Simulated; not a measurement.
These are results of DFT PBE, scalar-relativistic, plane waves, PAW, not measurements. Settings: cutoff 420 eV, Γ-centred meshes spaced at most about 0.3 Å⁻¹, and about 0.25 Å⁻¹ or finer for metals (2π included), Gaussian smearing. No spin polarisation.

Temperature and zero-point effects are left out.

Compare these two cells of Zr3MoF, each relaxed at this level.

1.

```
CELL_PARAMETERS angstrom
5.06438 0.00000 0.00000
0.00000 5.06438 0.00000
0.00000 0.00000 5.06438
ATOMIC_POSITIONS crystal
Zr 0.50000 0.00000 0.00000
Zr 0.00000 0.50000 0.00000
Zr 0.00000 0.00000 0.50000
Mo 0.00000 0.00000 0.00000
F 0.50000 0.50000 0.50000
```

2.

```
CELL_PARAMETERS angstrom
5.79717 0.00000 0.00000
-2.89859 5.02050 0.00000
0.00000 0.00000 3.92523
ATOMIC_POSITIONS crystal
Zr 0.50000 0.00000 0.00000
Zr 0.00000 0.50000 0.00000
Zr 0.50000 0.50000 0.00000
Mo 0.00000 0.00000 0.00000
F 0.00000 0.00000 0.50000
```

Problem. Which form is favoured at zero pressure, and by what margin per atom?

Solution. Cell 2 is lower, by 192 meV/atom. Cell 1 has space group Pm-3m (No. 221), 26.0 Å³/atom and no gap on its mesh; cell 2 has space group P6/mmm (No. 191), 22.8 Å³/atom and no gap. Counting Mo or Zr atoms around F (for each partner element, those within 1.25 times its shortest distance or 1.15 times the sum of covalent radii, where it is the nearest in units of that sum or under 1.3; the shortest distance is added where it exceeds 1.18 times the sum of covalent radii), cell 1 has F 12 from 3.6 Å and cell 2 has F 2. The denser one is the lower, and pressure would at first widen the difference. Even the lower one lies +0.40 eV/atom against the reference forms of the elements (uncorrected), so neither is stable at this level. In cell 1, Zr has 2 Mo at 2.53 Å, 4 F at 3.58 Å and 8 Zr at 3.58 Å; Mo is surrounded by 6 Zr at 2.53 Å; around F lie 12 Zr at 3.58 Å (long against the sum of covalent radii). In cell 2, Zr has 2 Mo at 2.90 Å and 4 Zr at 2.90 Å; around Mo lie 2 F at 1.96 Å and 6 Zr at 2.90 Å; F is surrounded by 2 Mo at 1.96 Å. Both come from invented guesses.

Cells relaxed within their symmetry can be saddle points.
